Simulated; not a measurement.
# WSTe: the band gap up the ladder of functionals

An exercise on one series of results from a longer session: the logs are not shown, and one member is left open.

The runs shown are made with an electronic-structure code. PAW datasets, plane waves. (Calculated; spin-unpolarised; the phase may be known or hypothetical.)

## The system as given

The cell was relaxed beforehand with r2SCAN.

In-plane lattice: a = 3.362 Å, b = 3.362 Å, γ = 120.0°; thickness between the outer nuclei 3.36 Å. Around W lie 3 S at 2.44 Å and 3 Te at 2.71 Å; around S lie 3 W at 2.44 Å; around Te lie 3 W at 2.71 Å.

The structure in full:

```
CELL_PARAMETERS angstrom
3.36233 0.00000 0.00000
-1.68117 2.91187 0.00000
0.00000 0.00000 31.26564
ATOMIC_POSITIONS crystal
W 0.33333 0.66667 0.29233
S 0.66667 0.33333 0.33937
Te 0.66667 0.33333 0.23187
```
The sheet repeats along a and b alone.

Set-up of the first run:

The input, input.yaml:

```yaml
crystal:
  lattice:
    - [3.3623339732, 0.0, 0.0]
    - [-1.6811669866, 2.9118666368, 0.0]
    - [0.0, 0.0, 31.26563824]
  atoms:
    - { symbol: W, position: [0.3333333333, 0.6666666667, 0.2923266933] }
    - { symbol: S, position: [0.6666666667, 0.3333333333, 0.3393685389] }
    - { symbol: Te, position: [0.6666666667, 0.3333333333, 0.231872618] }
  periodic: [true, true, false]
kpoints:
  mp_grid: { grid: [12, 12, 1] }
  band_path:
    path:
      - [0, 0, 0]
      - [0.5, 0, 0]
      - [0.333333333333, 0.333333333333, 0]
      - [0, 0, 0]
    npoints: 10
hamiltonian:
  xc: pbe
scf:
  occupations: { method: fermi_dirac, width: 0.02 }
  n_extra_bands: 4
output:
  forces: true
  stress: true
  eigenvalues: true
```

Steps of the session up to this table: Band structure with PBE; r2SCAN; Single point with HSE06; PBE+SOC; Single point with PBE0; LDA at the same geometry; HSE06+SOC at the same geometry; LC-ωPBE; Single point with Hartree-Fock.

One of the session's tables, all rows but one given; the rest of the session is left out.

```
       level  gap (eV)
         PBE      1.17
      r2SCAN      1.26
       HSE06      1.64
     PBE+SOC      1.11
        PBE0      2.31
         LDA      1.13
   HSE06+SOC      1.57
     LC-ωPBE         ?
Hartree-Fock      6.00
```

**Question.** Estimate the row for LC-ωPBE.

As computed: gap (eV): 5.53. In the column «gap (eV)» it lies between PBE0 (2.31) and Hartree-Fock (6.00).

Meshes: PBE 12×12×1, r2SCAN 12×12×1, HSE06 6×6×1, PBE+SOC 12×12×1, PBE0 6×6×1, LDA 12×12×1, HSE06+SOC 6×6×1, LC-ωPBE 6×6×1, Hartree-Fock 6×6×1.

PBE+SOC gives the least gap, 1.11 eV, and Hartree-Fock the largest, 6.00 eV. PBE reaches 71 % of the HSE06 value, and r2SCAN 77 %. PBE0 lies 0.66 eV above HSE06, which differs from it by screening the long-range exchange. The levels disagree on whether the gap is direct.

Limits of these values: Warnings in the runs' records: stress scf threshold loose, stress exchange threshold loose.
